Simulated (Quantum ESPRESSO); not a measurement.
A run of Quantum ESPRESSO 7.5 is set up as follows.

File pw.in:

```
&CONTROL
  calculation = 'scf'
  prefix = 'pwscf'
  outdir = './tmp'
  pseudo_dir = './pseudo'
  tprnfor = .true.
  tstress = .true.
  disk_io = 'nowf'
/
&SYSTEM
  ibrav = 0
  nat = 3
  ntyp = 3
  ecutwfc = 55
  ecutrho = 440
  nbnd = 29
  occupations = 'smearing'
  smearing = 'fd'
  degauss = 0.00367493
/
&ELECTRONS
  conv_thr = 6d-10
  electron_maxstep = 120
  mixing_beta = 0.5
/
ATOMIC_SPECIES
Cu    63.5460 Cu.paw.z_11.ld1.psl.v1.0.0-low.upf
Ge    72.6300 ge_pbe_v1.4.uspp.F.UPF
Os   190.2300 Os_pbe_v1.2.uspp.F.UPF
CELL_PARAMETERS angstrom
   3.9088875200    0.0000000000    0.0000000000
  -1.9544437600    3.3851958900    0.0000000000
   0.0000000000    0.0000000000    3.6849647600
ATOMIC_POSITIONS crystal
Cu     0.0000000000    0.0000000000    0.5000000000
Ge     0.6666666700    0.3333333300    0.0000000000
Os     0.3333333300    0.6666666700    0.5000000000
K_POINTS automatic
8 8 7 0 0 0
```

Potentials or basis: SSSP 1.3 efficiency PBE.

Launch:

```sh
$ OMP_NUM_THREADS=1 pw.x -in pw.in > pw.out
```

Predict the pressure.

3.6 GPa.

What does it give for the band gap on the k mesh?

None (metal or under the smearing width).

Stress tensor (GPa, compression positive):
```
 14.50   0.00   0.00
  0.00  14.50   0.00
  0.00   0.00 -18.09
```

Spin-orbit coupling is left out, which matters for the levels of Os.

Run time: the PBE single point behind this (3 atoms in its input) took 73 s of wall time on one thread of Intel Xeon Platinum 8488C (Sapphire Rapids). The host was shared, so the time is rough.
